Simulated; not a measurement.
The cell is an ordered 6-atom cell of MgCd2O3 on the rocksalt lattice (I4/mmm); cell and atoms were relaxed with r2SCAN. It is tetragonal, I4/mmm (No. 139); conventional cell a = 3.247 Å, c = 13.672 Å, 12.01 Å³ an atom. Around Mg lie 6 O at 2.14–2.30 Å; around O lie 1 Mg at 2.14 Å and 5 Cd at 2.30–2.43 Å; around Cd lie 6 O at 2.27–2.43 Å; around O lie 2 Cd at 2.27 Å and 4 Mg at 2.30 Å.

```xyz
6
Lattice="-1.6234 1.6234 6.8360 1.6234 -1.6234 6.8360 1.6234 1.6234 -6.8360" Properties=species:S:1:pos:R:3 pbc="T T T"
Mg    0.0000    0.0000    0.0000
O     0.0000    0.0000   11.5311
Cd    0.0000    0.0000    4.5692
O     0.0000    0.0000    2.1409
Cd    0.0000    0.0000    9.1028
O     0.0000    0.0000    6.8360
```

The questions ask for values computed with an electronic-structure code on this geometry. These are computed values for a non-magnetic cell that may be hypothetical; none is a measurement.

Q: Is there a gap with r2SCAN, and of what kind?

A: With r2SCAN the valence top lies at k = (-0.089, 0.422, 0.089) and the conduction bottom at Γ, 0.93 eV higher; the smallest vertical gap, at Γ, is 1.98 eV.

Q: Estimate the gap with PBE+SOC on 10×10×10.

A: With PBE+SOC the valence top lies at k = (-0.089, 0.422, 0.089) and the conduction bottom at Γ, 0.38 eV higher; the smallest vertical gap, at Γ, is 1.39 eV. The gap differs by -0.55 eV from r2SCAN's.

Q: How does the gap change from r2SCAN to HSE06 (6×6×6)?

A: HSE06 gives an indirect gap of 1.76 eV, from k = (-0.089, 0.422, 0.089) to Γ; the least direct gap is 2.82 eV at Γ. The gap differs by +0.83 eV from r2SCAN's.

Q: What does PBE0 give for the gap (6×6×6 mesh)?

A: With PBE0 the valence top lies at k = (-0.089, 0.422, 0.089) and the conduction bottom at Γ, 2.45 eV higher; the smallest vertical gap, at Γ, is 3.50 eV. The gap differs by +1.52 eV from r2SCAN's.

Only the levels marked +SOC include spin-orbit coupling.

Where an edge lies off the special points, it is a point of the mesh or the k point where a search put PBE's edge or least direct gap, reused for the other functionals, whose own edges may lie a little apart.

Coordinates of k points refer to the reciprocal vectors of the primitive cell of the runs.

PBE's own run along the path (0.39 eV) came before the search for the edges and missed one, so it isn't listed.

Run times: 7 timed runs behind this (inputs of 6 atoms) needed 6.5 to 87 s of wall time each (median 49 s), on 2 threads of AMD EPYC 7R13 (Zen 3), plus one NVIDIA H100 GPU for 3 of the runs. Among them: PBE band structure, 6.5 s on 2 threads; r2SCAN single point, 12 s on 2 threads; r2SCAN relaxation, 49 s on 2 threads; PBE0 single point, 59 s on one NVIDIA H100 GPU, with 2 threads; HSE06 single point, 62 s on one NVIDIA H100 GPU, with 2 threads; PBE relaxation, 87 s on 2 threads. The times give a sense of scale, and aren't a controlled comparison. The hosts were shared, and the program was a development build.
